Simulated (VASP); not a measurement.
A run of VASP 6.6.1 is set up as follows.

File INCAR:

```
PREC     = Accurate       # precision mode
ENCUT    = 500            # plane-wave cutoff, eV
EDIFF    = 1E-6           # SCF threshold, eV
ISMEAR   = 0              # smearing method
SIGMA    = 0.05           # smearing width, eV
LREAL    = False          # projectors in reciprocal space
LASPH    = True           # aspherical terms in the spheres
NELM     = 120            # most SCF steps
ALGO     = Normal         # electronic algorithm
ISIF     = 2              # what is computed and relaxed
LWAVE    = False          # write WAVECAR
LCHARG   = False          # write CHGCAR
GGA      = PS             # functional
NBANDS   = 16             # bands
GGA_COMPAT= False
```

File KPOINTS:

```
Automatic mesh
0
Gamma
  6 6 6
```

The input POSCAR:

```
GaSb
1.0
    0.0000000000      3.0573384588      3.0573384588
    3.0573384588      0.0000000000      3.0573384588
    3.0573384588      3.0573384588      0.0000000000
Ga Sb
1 1
Direct
    0.0000000000      0.0000000000      0.0000000000
    0.7500000000      0.7500000000      0.7500000000
```

Potentials or basis: VASP PAW PBE potentials, release 64 (Ga_d, Sb).

Launch:

```sh
$ cat potpaw_PBE.64/Ga_d/POTCAR potpaw_PBE.64/Sb/POTCAR > POTCAR
$ mpirun -np 1 vasp_std > vasp.out
```

(1) Estimate the band gap on the k mesh.

(2) Estimate the pressure.

## Answers

(1) zero (filled and empty bands touch).

(2) 0.1 GPa.

Caveat: semilocal functionals underestimate gaps, and a narrow one can read as zero; the PAW data sets were made with another functional, which shifts forces and pressure a little; spin-orbit coupling is left out, which moves the levels of the heavy elements.

**The experiment to reproduce.**

A printed reference work, data compilation reports, for a bulk crystal of GaSb at 4.2 K: band gap 0.811 eV (direct).

Against the measured gap of GaSb, 0.811 eV (direct; 4.2 K; a printed reference work, data compilation), the calculated 0.00 eV is off by -0.81 eV. Spin-orbit coupling on Ga, Sb is left out. The value is that of PBEsol on a finite k mesh, which can miss the band edges, without temperature or zero-point motion. Semilocal functionals fall short of measured gaps as a rule.

Timing: the PBEsol single point behind this (2 atoms in its input) took 20 s of wall time on one MPI rank of Intel Xeon 8481C. The host was shared, so the time is rough.
